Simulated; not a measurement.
# NiO (element-swapped structure): how the settings move a single-point run, part 2 of 2

Aim: see which settings change the result for NiO (element-swapped structure), by how much, and at what cost.

Reference level DFT r2SCAN, plane waves, PAW, scalar-relativistic, collinear spin. The steps go on from the part before.

**5. Changing settings: mp_grid.shift [0.5, 0.5, 0.5]**

The input, input.yaml:

```yaml
crystal:
  lattice:
    - [4.24806186, 2.12403093, 2.12403093]
    - [2.12403093, 4.24806186, 2.12403093]
    - [2.12403093, 2.12403093, 4.24806186]
  atoms:
    - { symbol: Ni, position: [0.0, 0.0, 0.0], spin: 1.6 }
    - { symbol: Ni, position: [0.5, 0.5, 0.5], spin: -1.6 }
    - { symbol: O, position: [0.25, 0.25, 0.25] }
    - { symbol: O, position: [0.75, 0.75, 0.75] }
kpoints:
  mp_grid: { grid: [7, 7, 7], shift: [0.5, 0.5, 0.5] }
magnetization:
  spin_polarized: true
scf:
  occupations: { method: fermi_dirac, width: 0.0355 }
hamiltonian:
  pseudopotentials: { kind: paw }
  xc: r2scan
basis:
  ecutwfc: 500
output:
  forces: true
  stress: true
  eigenvalues: true
```

The run is started by

```console
dft run input.yaml --threads 1 --pin off --max-ram 2560MiB --backend cpu --events-out ev --progress --plain --runs-dir out
```

The program printed, shortened:

```text
Warning: RAYON_NUM_THREADS=1 ignored (pool sized by the plan → 1); use --threads N
[...]
Pseudopotentials: kind: paw
Pseudopotential: Ni, paw, valence charge 18, recommended cutoff 500 eV (meta_gga), Ni.paw
Pseudopotential: O, paw, valence charge 6, recommended cutoff 500 eV (meta_gga), O.paw
Functional definition: r2SCAN
[...]
Crystal: 4 atoms, lattice volume = 38.330 Å³
Basis set: ecut = 500 eV, 1007 PW (Γ), FFT grids on a1−a3, a2−a3, a3, exchange–correlation on 96×96×160 points (64 copies of the dense FFT grid, shifted against one another)
Bands: 31, of which v1, the nominal top of the filled ones, is band 24 counted from 1 (23 counted from 0)
Symmetry: 12 space group operations
Space group: R-3m (ITA 166), of the structure as read, at distance tolerance 3.4e-5 Å
Magnetic group: BNS 166.102 (UNI 1332), of the structure as read, at distance tolerance 3.4e-5 Å
k-points: 44 of 343
[...]
SCF converged after 13 iterations
Magnetization: 0.0000 μB (24.0000 up, 24.0000 down)
Absolute magnetization: 3.4916 μB (∫|ρ↑−ρ↓|, with the PAW one-centre terms)
Spin contamination: 1.8288 ħ² per cell (⟨S²⟩ above its minimum at these occupations)
Per-site moments (μB) at R_I (Å): [(1.594126106069888, 0.876162758625), (-1.594126106069888, 0.876162758625), (1.6657856765676934e-16, 0.876162758625), (-1.58368861649014e-16, 0.876162758625)]
Free energy (F): -12827.129626 eV
[...]
E sigma→0 (E₀):  -12827.129626 eV
Fermi energy:    13.481298 eV
[...]
--- Forces (eV/Å), atoms counted from 1 ---
  atom   1  Ni     0.00000000     0.00000000    -0.00000000
  atom   2  Ni     0.00000000     0.00000000    -0.00000000
  atom   3  O     -0.00000000    -0.00000000    -0.00000000
  atom   4  O      0.00000000     0.00000000     0.00000000
[...]
--- Stress (GPa, compression-positive) ---
      -11.571227      -0.168881      -0.168881
       -0.168881     -11.571227      -0.168881
       -0.168881      -0.168881     -11.571227
  P = ⅓ Tr σ = -11.5712 GPa (-115.712 kbar)
--- Band table (eV; the first three rows and the last of 88) ---
[...]
```

Run time: 11 s. Hardware: 1 thread of AMD EPYC 7R13 (Zen 3), shared host; peak memory 0.55 GiB.

Changing the k-point mesh moves the energy by 0.0 meV/atom, and the gap on the mesh goes from 2.47 to 2.44 eV. The energy is not variational in the mesh, so the sign tells nothing. A gap read on a mesh depends on which points the mesh holds, and a coarse mesh shifts the density too.

**6. Changing settings: occupations.method tetrahedron_uncorrected, width left out**

The input, input.yaml:

```yaml
crystal:
  lattice:
    - [4.24806186, 2.12403093, 2.12403093]
    - [2.12403093, 4.24806186, 2.12403093]
    - [2.12403093, 2.12403093, 4.24806186]
  atoms:
    - { symbol: Ni, position: [0.0, 0.0, 0.0], spin: 1.6 }
    - { symbol: Ni, position: [0.5, 0.5, 0.5], spin: -1.6 }
    - { symbol: O, position: [0.25, 0.25, 0.25] }
    - { symbol: O, position: [0.75, 0.75, 0.75] }
kpoints:
  mp_grid: { grid: [7, 7, 7], shift: [0, 0, 0] }
magnetization:
  spin_polarized: true
scf:
  occupations: { method: tetrahedron_uncorrected }
hamiltonian:
  pseudopotentials: { kind: paw }
  xc: r2scan
basis:
  ecutwfc: 500
output:
  forces: true
  stress: true
  eigenvalues: true
  write_density: true
  write_potential: true
  elf: true
  volumetric_format: npy
```

The run is started by

```console
dft run input.yaml --threads 1 --pin off --max-ram 2560MiB --backend cpu --events-out ev --progress --plain --runs-dir out
```

The program printed, shortened:

```text
Warning: RAYON_NUM_THREADS=1 ignored (pool sized by the plan → 1); use --threads N
[...]
[... 4 set-up lines as earlier in the session ...]
[...]
Crystal: 4 atoms, lattice volume = 38.330 Å³
Basis set: ecut = 500 eV, 1007 PW (Γ), FFT grids on a1−a2, a2, −a2+a3, exchange–correlation on 96×160×96 points (64 copies of the dense FFT grid, shifted against one another)
Bands: 31, of which v1, the nominal top of the filled ones, is band 24 counted from 1 (23 counted from 0)
[... 2 set-up lines as earlier in the session ...]
Magnetic group: BNS 166.102 (UNI 1332), of the structure as read, at distance tolerance 3.4e-5 Å
k-points: 44 of 343
[...]
SCF converged after 16 iterations
Magnetization: 0.0000 μB (24.0000 up, 24.0000 down)
Absolute magnetization: 3.4915 μB (∫|ρ↑−ρ↓|, with the PAW one-centre terms)
Spin contamination: 1.8287 ħ² per cell (⟨S²⟩ above its minimum at these occupations)
Per-site moments (μB) at R_I (Å): [(1.594091785043509, 0.876162758625), (-1.594091785043509, 0.876162758625), (2.8591080737058677e-16, 0.876162758625), (-2.77701507681521e-16, 0.876162758625)]
Free energy (F): -12827.129721 eV
[...]
E sigma→0 (E₀):  -12827.129721 eV
Fermi energy:    12.238027 eV
[...]
--- Forces (eV/Å), atoms counted from 1 ---
  atom   1  Ni    -0.00000000    -0.00000000    -0.00000000
  atom   2  Ni     0.00000000    -0.00000000     0.00000000
  atom   3  O     -0.00000000    -0.00000000    -0.00000000
  atom   4  O      0.00000000     0.00000000     0.00000000
[...]
--- Stress (GPa, compression-positive) ---
      -11.570534      -0.168680      -0.168680
       -0.168680     -11.570534      -0.168680
       -0.168680      -0.168680     -11.570534
  P = ⅓ Tr σ = -11.5705 GPa (-115.705 kbar)
--- Band table (eV; the first three rows and the last of 88) ---
[...]
```

Run time: 12 s. Hardware: 1 thread of AMD EPYC 7R13 (Zen 3), shared host; peak memory 0.53 GiB.

The changed input (smearing) leaves the energy the same to the digits printed.

**7. Side by side**

What follows sums up all 2 parts.

| run | ending | energy change | pressure (GPa) | gap (eV) | abs. moment (μB) | force (eV/Å) | cycles | time |
| --- | --- | --- | --- | --- | --- | --- | --- | --- |
| reference | converged | 0 | -11.6 | 2.47 | 3.49 | 0.00 | 13 | 12 s |
| 1: pseudopotentials.kind nc, pseudopotentials.accuracy standard, hubbard.sites [{species: Ni, l: d, u_eff: 2.0}], hubbard.double_counting fll | converged | not comparable | -25.9 | 1.84 | 3.54 | 0.00 | 14 | 8.1 s |
| 2: xc revpbe, hubbard.sites [{species: Ni, l: d, u_eff: 1.0}], hubbard.double_counting fll, accuracy low | converged | not comparable | -1.2 | 1.64 | 3.27 | 0.00 | 13 | 6.7 s |
| 3: mp_grid.shift [0.5, 0.5, 0.5] | converged | 0.0 meV/atom | -11.6 | 2.44 | 3.49 | 0.00 | 13 | 11 s |
| 4: occupations.method tetrahedron_uncorrected, width left out | converged | 0.0 meV/atom (σ→0) | -11.6 | 2.47 | 3.49 | 0.00 | 16 | 12 s |

Times don't compare one to one where runs were asked for different outputs or read a saved state (see the inputs); cycles may leave out searches for a lower state.

Residual by cycle in the longest SCF loop of each run; runs are numbered as in the table. The quantity is the density residual dr2, in eV.

| cycle | reference | run 1 | run 2 | run 3 | run 4 |
| --- | --- | --- | --- | --- | --- |
| 1 | 15 | 50.6 | 65.1 | 14.9 | 56.8 |
| 2 | 1.68 | 17.7 | 1.43 | 1.67 | 0.939 |
| 4 | 0.0522 | 0.0971 | 0.172 | 0.0522 | 0.15 |
| 5 | 0.433 | 0.0158 | 0.302 | 0.433 | 0.0256 |
| 6 | 0.0256 | 0.003 | 0.114 | 0.0255 | 0.07 |
| 8 | 1.7e-4 | 2.4e-4 | 7.7e-5 | 1.8e-4 | 0.00113 |
| 9 | 1.2e-5 | 6.5e-5 | 1.0e-5 | 1.3e-5 | 0.00117 |
| 11 | 1.8e-7 | 1.7e-6 | 3.9e-7 | 2.0e-7 | 0.00117 |
| 12 | 1.5e-8 | 3.3e-7 | 3.0e-8 | 1.9e-8 | 2.3e-6 |
| 13 | 4.2e-8 | 4.7e-8 | 2.6e-10 | 5.0e-8 | 2.6e-7 |
| 15 | - | - | - | - | 1.8e-8 |
| 16 | - | - | - | - | 1.4e-9 |

Of the converged runs whose energies compare with the reference's, none moves it noticeably. Run 1 ran under the cutoff that the potentials recommend, as the log warns, so basis error is mixed into its values, and swamps them where the cutoff is far short. A changed U is a change of model: its shifts are not errors of convergence.

Caveats on the reference run: its magnetic state comes from one start and may not be the lowest; the structure is made up and not relaxed.
